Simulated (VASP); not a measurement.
# AlNi in VASP: relaxation of the atoms with LDA

Aim: the relaxation of the atoms of AlNi with LDA.

All numbers are computed with VASP 6.6.1; they aren't measurements. Logs are shortened: lines on timing, memory, paths and dates and some standing lists are left out, and cuts for length are marked.

## Step 1: The structure

The cell holds a slab with vacuum, 16 atoms: a = 3.967 Å, b = 5.611 Å, c = 30.394 Å, α = 90.00°, β = 90.00°, γ = 90.00°.

The cell was built by a generator and needn't be a form met in nature.

## Step 2: Relaxation of the atoms, LDA

File INCAR:

```
SYSTEM = AlNi
PREC = Accurate
ENCUT = 520
EDIFF = 1E-7
ISMEAR = 1
SIGMA = 0.1
LREAL = .FALSE.
LASPH = .TRUE.
NELM = 120
ALGO = Normal
ISIF = 2
LWAVE = .FALSE.
LCHARG = .FALSE.
LDIPOL = .TRUE.
IDIPOL = 3
DIPOL = 0.5 0.5 0.500
IBRION = 2
NSW = 90
EDIFFG = -0.02
KPAR = 4
```

File KPOINTS:

```
regular mesh
0
G
  8 6 1
  0 0 0
```

File POSCAR:

```
AlNi
1.0
    3.9672366900      0.0000000000      0.0000000000
    0.0000000000      5.6105200000      0.0000000000
    0.0000000000      0.0000000000     30.3944291800
Ni Al
8 8
Direct
    0.0000000000      0.7500000000      0.4000413000
    0.0000000000      0.2500000000      0.4000413000
    0.5000000000      0.7500000000      0.4666782600
    0.5000000000      0.2500000000      0.4666782600
    0.0000000000      0.7500000000      0.5333184800
    0.0000000000      0.2500000000      0.5333184800
    0.5000000000      0.7500000000      0.5999587000
    0.5000000000      0.2500000000      0.5999587000
    0.5000000000      0.5000000000      0.4000413000
    0.5000000000      0.0000000000      0.4000413000
    0.0000000000      0.5000000000      0.4666782600
    0.0000000000      0.0000000000      0.4666782600
    0.5000000000      0.5000000000      0.5333184800
    0.5000000000      0.0000000000      0.5333184800
    0.0000000000      0.5000000000      0.5999587000
    0.0000000000      0.0000000000      0.5999587000
```

Potentials or basis: VASP PAW LDA potentials, release 64 (Ni, Al).

On the command line:

```console
$ cat potpaw_LDA.64/Ni/POTCAR potpaw_LDA.64/Al/POTCAR > POTCAR
$ mpirun -np 4 vasp_std > vasp.out
```

OUTCAR:

```text
SYSTEM = AlNi
   PREC = Accurate
   ENCUT = 520
   EDIFF = 1E-7
   ISMEAR = 1
   LREAL = .FALSE.
   LASPH = .TRUE.
   NELM = 120
   ISIF = 2
   IBRION = 2
   NSW = 90
   EDIFFG = -0.02

 ion  position               nearest neighbor table
   1  0.000  0.750  0.400-   9 2.43  10 2.43   9 2.43  10 2.43  11 2.46  12 2.46   2 2.81   2 2.81
                             3 2.83   3 2.83
   2  0.000  0.250  0.400-   9 2.43  10 2.43   9 2.43  10 2.43  11 2.46  12 2.46   1 2.81   1 2.81
                             4 2.83   4 2.83
   3  0.500  0.750  0.467-  11 2.43  12 2.43  11 2.43  12 2.43   9 2.46  10 2.46  13 2.46  14 2.46
                             4 2.81   4 2.81   1 2.83   1 2.83   5 2.84   5 2.84
   4  0.500  0.250  0.467-  11 2.43  12 2.43  11 2.43  12 2.43   9 2.46  10 2.46  13 2.46  14 2.46
                             3 2.81   3 2.81   2 2.83   2 2.83   6 2.84   6 2.84
   5  0.000  0.750  0.533-  13 2.43  14 2.43  13 2.43  14 2.43  11 2.46  12 2.46  15 2.46  16 2.46
                             6 2.81   6 2.81   3 2.84   3 2.84   7 2.84   7 2.84
   6  0.000  0.250  0.533-  13 2.43  14 2.43  13 2.43  14 2.43  11 2.46  12 2.46  15 2.46  16 2.46
                             5 2.81   5 2.81   4 2.84   4 2.84   8 2.84   8 2.84
   7  0.500  0.750  0.600-  15 2.43  16 2.43  15 2.43  16 2.43  13 2.46  14 2.46   8 2.81   8 2.81
                             5 2.84   5 2.84
   8  0.500  0.250  0.600-  15 2.43  16 2.43  15 2.43  16 2.43  13 2.46  14 2.46   7 2.81   7 2.81
                             6 2.84   6 2.84
   9  0.500  0.500  0.400-   1 2.43   2 2.43   1 2.43   2 2.43   3 2.46   4 2.46  10 2.81  10 2.81
[... 23 lines left out ...]
 A1 = (   3.9672366900,   0.0000000000,   0.0000000000)
 A2 = (   0.0000000000,   5.6105200000,   0.0000000000)
 A3 = (   0.0000000000,   0.0000000000,  30.3944291800)

Analysis of symmetry for initial positions (statically):
=====================================================================
 Subroutine PRICEL returns following result:

  LATTYP: Found a simple orthorhombic cell.
 ALAT       =     2.8052600000
 B/A-ratio  =     1.4142135453
 C/A-ratio  =    10.8347993341

  Lattice vectors:

 A1 = (   0.0000000000,  -2.8052600000,   0.0000000000)
 A2 = (   3.9672366900,   0.0000000000,   0.0000000000)
 A3 = (   0.0000000000,   0.0000000000,  30.3944291800)

   2 primitive cells build up your supercell.

 Routine SETGRP: Setting up the symmetry group for a
 simple orthorhombic supercell.

 Subroutine GETGRP returns: Found  8 space group operations
 (whereof  4 operations were pure point group operations)
 out of a pool of  8 trial point group operations.

The static configuration has the point symmetry C_2v.
 The point group associated with its full space group is D_2h.

Analysis of symmetry for dynamics (positions and initial velocities):
=====================================================================
 Subroutine PRICEL returns following result:

  LATTYP: Found a simple orthorhombic cell.
 ALAT       =     2.8052600000
 B/A-ratio  =     1.4142135453
 C/A-ratio  =    10.8347993341

  Lattice vectors:

 A1 = (   0.0000000000,  -2.8052600000,   0.0000000000)
 A2 = (   3.9672366900,   0.0000000000,   0.0000000000)
 A3 = (   0.0000000000,   0.0000000000,  30.3944291800)

   2 primitive cells build up your supercell.

 Routine SETGRP: Setting up the symmetry group for a
 simple orthorhombic supercell.

 Subroutine GETGRP returns: Found  8 space group operations
 (whereof  4 operations were pure point group operations)
 out of a pool of  8 trial point group operations.

The dynamic configuration has the point symmetry C_2v.
 The point group associated with its full space group is D_2h.

 Subroutine INISYM returns: Found  8 space group operations
 (whereof  4 operations are pure point group operations),
 and found     2 'primitive' translations

----------------------------------------------------------------------------------------

                                     Primitive cell

  volume of cell :     338.2636

  direct lattice vectors                    reciprocal lattice vectors
[... 33 lines left out ...]
 Grid dimensions read from file:
 generate k-points for:    8    6    1

 Generating k-lattice:

  Cartesian coordinates                     Fractional coordinates (reciprocal lattice)
     0.031508077  0.000000000  0.000000000     0.125000000  0.000000000  0.000000000
     0.000000000  0.029706100  0.000000000     0.000000000  0.166666667  0.000000000
     0.000000000  0.000000000  0.032900766     0.000000000  0.000000000  1.000000000

  Length of vectors
     0.031508077  0.029706100  0.032900766

  Shift w.r.t. Gamma in fractional coordinates (k-lattice)
     0.000000000  0.000000000  0.000000000

 Subroutine IBZKPT returns following result:
 ===========================================

 Found     20 irreducible k-points:

 Following reciprocal coordinates:
            Coordinates               Weight
  0.000000  0.000000  0.000000      1.000000
  0.125000  0.000000  0.000000      2.000000
  0.250000  0.000000  0.000000      2.000000
  0.375000  0.000000  0.000000      2.000000
  0.500000  0.000000  0.000000      1.000000
  0.000000  0.166667  0.000000      2.000000
[... 12 lines left out ...]
  0.375000  0.500000  0.000000      2.000000
  0.500000  0.500000  0.000000      1.000000
   k-points           NKPTS =     20   k-points in BZ     NKDIM =     20   number of bands    NBANDS=     62
   number of dos      NEDOS =    301   number of ions     NIONS =     16
   total plane-waves  NPLWV = 302400
   dimension x,y,z NGX =    30 NGY =   42 NGZ =  240
   dimension x,y,z NGXF=    60 NGYF=   84 NGZF=  480
   ions per type =               8   8
   NGX,Y,Z   is equivalent  to a cutoff of  12.57, 12.45, 13.13 a.u.
   NGXF,Y,Z  is equivalent  to a cutoff of  25.14, 24.89, 26.25 a.u.
 SYSTEM =  AlNi
   PREC   = accura    normal or accurate (medium, high low for compatibility)
   ISTART =      0    job   : 0-new  1-cont  2-samecut
   ICHARG =      2    charge: 1-file 2-atom 10-const
   ISPIN  =      1    spin polarized calculation?
   LNONCOLLINEAR =      F non collinear calculations
   LSORBIT =      F    spin-orbit coupling
   LASPH  =      T    aspherical Exc in radial PAW
   ENCUT  =  520.0 eV  38.22 Ry    6.18 a.u.   7.38 10.43 56.51*2*pi/ulx,y,z
   NELM   =    120;   NELMIN=  2; NELMDL= -5     # of ELM steps
   EDIFF  = 0.1E-06   stopping-criterion for ELM
   LREAL  =      F    real-space projection
   EDIFFG = -.2E-01   stopping-criterion for IOM
   NSW    =     90    number of steps for IOM
   IBRION =      2    ionic relax: 0-MD 1-quasi-New 2-CG
   NFREE  =      1    steps in history (QN), initial steepest desc. (CG)
   ISIF   =      2    stress and relaxation
   ISYM   =      2    0-nonsym 1-usesym 2-fastsym
   POTIM  = 0.5000    time-step for ionic-motion
   TEBEG  =    0.0;   TEEND  =   0.0 temperature during run
   PSTRESS=    0.0 pullay stress
   NELECT =     104.0000    total number of electrons
   NUPDOWN=      -1.0000    fix difference up-down
   EMIN   =  10.00;   EMAX   =-10.00  energy-range for DOS
   EFERMI =   0.00;   METHOD = LEGACY
   ISMEAR =     1;   SIGMA  =   0.10  broadening in eV -4-tet -1-fermi 0-gaus
   EFERMI_NEDOS =   21; number of points for ismear=-14 and -15
   IALGO  =     38    algorithm
   IMIX   =      4    mixing-type and parameters
     AMIX     =   0.40;   BMIX     =  1.00
     AMIX_MAG =   1.60;   BMIX_MAG =  1.00
  volume/ion in A,a.u.               =      42.28       285.34
  Fermi-wavevector in a.u.,A,eV,Ry     =   0.876982  1.657256 10.464215  0.769098
  Thomas-Fermi vector in A             =   1.996868
   LORBIT       =      0    0 simple, 1 ext, 2 COOP (PROOUT), +10 PAW based schemes
   GGA     = CA    functional components
   LHFCALC =     F    Hartree Fock is set to
   AEXX    =    0.0000 exact exchange contribution
   IVDW    =     0    specifies the selected vdW correction
   LEPSILON=     F    determine dielectric tensor
   LRPA    =     F    only Hartree local field effects (RPA)
 conjugate gradient relaxation of ions
 non-spin polarized calculation
 Methfessel and Paxton  Order N= 1 SIGMA  =   0.10
  energy-cutoff  :      520.00
  volume of cell :      676.53
 maximum number of plane-waves:     18279
 NGX is ok and might be reduce to    30
   NGX = 15   NGY = 21   NGZ =113

--------------------------------------- Ionic step        1  -------------------------------------------

 number of electron     103.9999929 magnetization

 Free energy of the ion-electron system (eV)
  ---------------------------------------------------
  ext. energy  EPLUGINS =         0.00000000
  ---------------------------------------------------
  free energy    TOTEN  =       -92.04694469 eV

  energy without entropy =      -92.04910373  energy(sigma->0) =      -92.04766437

------------------------ aborting loop because EDIFF is reached ----------------------------------------

  FORCE on cell =-STRESS in cart. coord.  units (eV):
  Direction    XX          YY          ZZ          XY          YZ          ZX
  --------------------------------------------------------------------------------------
  -------------------------------------------------------------------------------------
  Total       -2.7849227     -7.7498481     -2.7641355      0.0000000      0.0000000      0.0000000
  in kB       -6.5953600    -18.3534856     -6.5461310      0.0000000      0.0000000      0.0000000
  external PRESSURE =     -10.4983255 kB  Pullay stress =       0.0000000 kB
[... 387 lines left out ...]
--------------------------------------- Ionic step        9  -------------------------------------------

 number of electron     103.9999890 magnetization

 dipolmoment           0.000000      0.000000      0.001360 electrons x Angstroem

 Free energy of the ion-electron system (eV)
  ---------------------------------------------------
  ext. energy  EPLUGINS =         0.00000000
  ---------------------------------------------------
  free energy    TOTEN  =       -92.37770149 eV

  energy without entropy =      -92.37154660  energy(sigma->0) =      -92.37564986

 E-fermi :  -0.8070     XC(G=0):  -4.0621

 val. band max:       -0.8098360452   @ k =   0.3750   0.3333   0.0000
 cond. band min:      -0.8026014694   @ k =   0.2500   0.3333   0.0000
 fundamental gap:      0.0072345758
 Fermi energy:        -0.8070428908

 k-point     1 :       0.0000    0.0000    0.0000
  band No.  band energies     occupation
      1     -11.7561      2.00000
      2     -10.2693      2.00000
      3      -8.3292      2.00000
      4      -7.4137      2.00000
      5      -7.3640      2.00000
      6      -6.6208      2.00000
[... 1289 lines left out ...]
     61       3.0205      0.00000
     62       3.0206      0.00000

------------------------ aborting loop because EDIFF is reached ----------------------------------------

 vacuum level on the upper side and lower side of the slab       (xc-potential included)        -0.003        -0.014

  FORCE on cell =-STRESS in cart. coord.  units (eV):
  Direction    XX          YY          ZZ          XY          YZ          ZX
  --------------------------------------------------------------------------------------
  -------------------------------------------------------------------------------------
  Total       -4.9818854     -6.1005207     -0.0522191      0.0000000      0.0000000      0.0000000
  in kB      -11.7982909    -14.4474855     -0.1236673      0.0000000      0.0000000      0.0000000
  external PRESSURE =      -8.7898146 kB  Pullay stress =       0.0000000 kB
[... 31 lines left out ...]
  FREE ENERGIE OF THE ION-ELECTRON SYSTEM (eV)
  ---------------------------------------------------
  free  energy   TOTEN  =       -92.3777014876 eV

  energy  without entropy=      -92.3715465965  energy(sigma->0) =      -92.37564986

 reached required accuracy - stopping structural energy minimisation

 vacuum level on the upper side and lower side of the slab         4.137         4.126
```

Run time: 62 min. Hardware: 4 MPI ranks of Intel Xeon Platinum 8488C (Sapphire Rapids), shared host; peak memory 0.99 GiB.

What came out:

- Free energy: -92.3777 eV
- Energy gained by relaxing: 20.7 meV/atom
- Ionic steps: 9
- Largest force after relaxing: 0.014 eV/Å
- Band gap on the k mesh: none (metal or under the smearing width)

Forces in eV/Å, atoms in the order of the input:
```
Ni   0.000  0.000  0.004
Ni   0.000  0.000  0.004
Ni   0.000  0.000 -0.009
Ni   0.000  0.000 -0.009
Ni   0.000  0.000  0.009
Ni   0.000  0.000  0.009
Ni   0.000  0.000 -0.004
Ni   0.000  0.000 -0.004
Al   0.000  0.000  0.008
Al   0.000  0.000  0.008
Al   0.000  0.000 -0.014
Al   0.000  0.000 -0.014
Al   0.000  0.000  0.014
Al   0.000  0.000  0.014
Al   0.000  0.000 -0.008
Al   0.000  0.000 -0.008
```

Step by step:
```tsv
step	energy change (eV)	largest force (eV/Å)	pressure (GPa)
1	0.0000	0.8313	-1.05
2	-0.2026	0.5258	-1.04
3	-0.2998	0.3246	-0.95
4	-0.3205	0.1206	-0.97
5	-0.3228	0.0918	-0.98
6	-0.3263	0.0712	-0.95
7	-0.3303	0.0306	-0.88
8	-0.3303	0.0272	-0.88
9	-0.3308	0.0143	-0.88
```

Final structure:
```
Ni Al
1.0
     3.96724    0.00000    0.00000
     0.00000    5.61052    0.00000
     0.00000    0.00000   30.39443
Ni Al
8 8
Cartesian
  0.0000 4.2079 12.2836
  0.0000 1.4026 12.2836
  1.9836 4.2079 14.2163
  1.9836 1.4026 14.2163
  0.0000 4.2079 16.1780
  0.0000 1.4026 16.1780
  1.9836 4.2079 18.1109
  1.9836 1.4026 18.1109
  1.9836 2.8053 12.0814
  1.9836 0.0000 12.0814
  3.9672 2.8053 14.1818
  3.9672 5.6105 14.1818
  1.9836 2.8053 16.2126
  1.9836 0.0000 16.2126
  3.9672 2.8053 18.3130
  3.9672 0.0000 18.3130
```

Levels at points of the mesh, in eV from the Fermi level:
```
           k point  band 48  band 49  band 50  band 51  band 52  band 53  band 54  band 55  band 56  band 57
(0.00, 0.00, 0.00)    -1.02    -0.71    -0.53    -0.27     0.02     0.33     1.08     1.51     2.22     2.43
(0.50, 0.00, 0.00)    -0.97    -0.93    -0.92    -0.83    -0.83    -0.46    -0.45     0.24     0.24     1.53
(0.00, 0.50, 0.00)    -0.91     0.04     0.04     0.47     0.47     1.54     1.54     1.87     1.87     2.40
(0.50, 0.50, 0.00)    -1.73    -0.65    -0.65    -0.64    -0.64     0.74     0.74     0.74     0.74     2.70
```
